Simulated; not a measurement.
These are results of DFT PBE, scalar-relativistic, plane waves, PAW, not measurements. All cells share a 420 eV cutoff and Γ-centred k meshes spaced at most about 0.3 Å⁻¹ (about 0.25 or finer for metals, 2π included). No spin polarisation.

Each guess is relaxed in cell and atoms at zero pressure, on a coarse mesh first where it starts far from rest and then on a converged one. The steps can't lower the symmetry of the start, but it can rise. Energies are static (0 K, no zero-point motion).

Two unrelaxed guesses for Zr2TiH6:

Guess 1.

```yaml
crystal:
  lattice:
    - [0.00000, 4.26510, 4.26510]
    - [4.26510, 0.00000, 4.26510]
    - [4.26510, 4.26510, 0.00000]
  atoms:
    - { symbol: Zr, position: [0.25000, 0.25000, 0.25000] }
    - { symbol: Zr, position: [0.75000, 0.75000, 0.75000] }
    - { symbol: Ti, position: [0.00000, 0.00000, 0.00000] }
    - { symbol: H, position: [0.75000, 0.25000, 0.25000] }
    - { symbol: H, position: [0.25000, 0.75000, 0.75000] }
    - { symbol: H, position: [0.25000, 0.75000, 0.25000] }
    - { symbol: H, position: [0.75000, 0.25000, 0.75000] }
    - { symbol: H, position: [0.25000, 0.25000, 0.75000] }
    - { symbol: H, position: [0.75000, 0.75000, 0.25000] }
```

Guess 2.

```yaml
crystal:
  lattice:
    - [4.99381, 0.00000, 0.00000]
    - [-2.49690, 4.32476, 0.00000]
    - [0.00000, 0.00000, 4.43885]
  atoms:
    - { symbol: Zr, position: [0.33333, 0.66667, 0.50000] }
    - { symbol: Zr, position: [0.66667, 0.33333, 0.50000] }
    - { symbol: Ti, position: [0.00000, 0.00000, 0.00000] }
    - { symbol: H, position: [0.33333, 0.66667, 0.15660] }
    - { symbol: H, position: [0.66667, 0.33333, 0.15660] }
    - { symbol: H, position: [0.66667, 0.33333, 0.84340] }
    - { symbol: H, position: [0.33333, 0.66667, 0.84340] }
    - { symbol: H, position: [0.00000, 0.00000, 0.39042] }
    - { symbol: H, position: [0.00000, 0.00000, 0.60958] }
```

**Question.** Where do they end, and which end is lower?

**Answer.** Guess 1 ends lower, by 0.89 eV/atom. Guess 1: Fm-3m at 17.2 Å³/atom → Fm-3m at 8.7 Å³/atom; Guess 2: P6/mmm at 10.7 Å³/atom → P6/mmm at 9.4 Å³/atom. Counting H atoms around Ti and Zr (those within 1.25 times the shortest such distance or 1.15 times the sum of covalent radii, 1.27 where that leaves under three; a plus sign parts nearer from farther groups), the end of guess 1 has Zr 12, Ti 6 and the end of guess 2 has Zr 2+6, Ti 2. End of guess 1. Conventional cell: a = 6.795 Å. Around Zr lie 12 H at 2.41 Å and 4 Ti at 2.94 Å; around Ti lie 6 H at 1.84 Å and 8 Zr at 2.94 Å; H is surrounded by 1 Ti at 1.84 Å, 4 H at 2.21 Å and 4 Zr at 2.41 Å. End of guess 2. Conventional cell: a = 4.337 Å, c = 5.208 Å. Zr is surrounded by 2 H at 2.11 Å, 3 Zr at 2.50 Å, 6 H at 2.61 Å, 2 H at 3.09 Å, 6 H at 3.28 Å and 6 Ti at 3.61 Å; Ti is surrounded by 2 H at 1.86 Å; H on a site of symmetry 3m is surrounded by 1 H at 0.98 Å and 1 Zr at 2.11 Å; 1 more site not described.

Ends held by symmetry can be saddle points. With hydrogen, zero-point motion can shift such differences by 10 meV/atom or more.
